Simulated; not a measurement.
## Calculated ⁹³Nb nuclear quadrupole resonance for Nb2O5 at a changed volume

Cell: a COD entry, relaxed with PBE at fixed cell and then changed (volume scaled by 0.96, ions relaxed).

Space group C2/c (No. 15); a = 12.5580, b = 4.8140, c = 5.4849 Å, β = 105.05°.

```
site  Wyckoff  site symmetry       x       y       z
  Nb       8f              1  0.6383  0.2594  0.2453
  O5       8f              1  0.3953  0.9403  0.0434
  O9       8f              1  0.7940  0.0769  0.3706
 O13       4e              2  0.5000  0.4186  0.2500
```

One atom of each set is listed; the run and its k-mesh use a cell of 14 atoms with edges of 6.72, 6.72, 5.48 Å.

Computed with an electronic-structure code: DFT, PBE, plane waves and PAW, scalar-relativistic, 420 eV cutoff, Γ-centred 5×5×5 k-points, Fermi–Dirac smearing 0.02 eV.

⁹³Nb: I = 9/2, Q = -320.0 mb (year-2017 value). Static lattice, zero field.

Question: The simulated lines lie at 3.31, 3.53, 5.57, 6.85, 7.54 MHz. What are |C_Q|, η and |V_zz| at Nb?

Answer: For I = 9/2 and η = 0 the lines are |C_Q|/24 times 1, 2, 3 and 4; η shifts the lowest up most. At large η the states mix, and weaker lines appear at sums of the main ones; lines under 5 % of the strongest are left out. Here |C_Q| = 45.7 MHz, η = 0.35 and |V_zz| = 5.90 × 10²¹ V/m². The calculation gives V_zz positive; the lines don't show the sign. The site has 6 O at 1.81–2.20 Å.

Without spin–orbit coupling (the program notes it for Nb) the gradients can shift by some per cent, and by up to a factor of two, as the program warns. At this changed cell the PBE pressure is 11 GPa.

The run behind this (14 atoms in its input) took 21 s (wall time) on 4 threads of Intel Xeon Platinum 8488C (Sapphire Rapids), with a peak memory of 0.89 GiB. The command was `dft run input.yaml --threads 4 --pin off --max-ram 8192MiB --backend cpu --events-out ev --progress --plain --runs-dir out`. The host was shared, so the time is rough. The program was a development build.
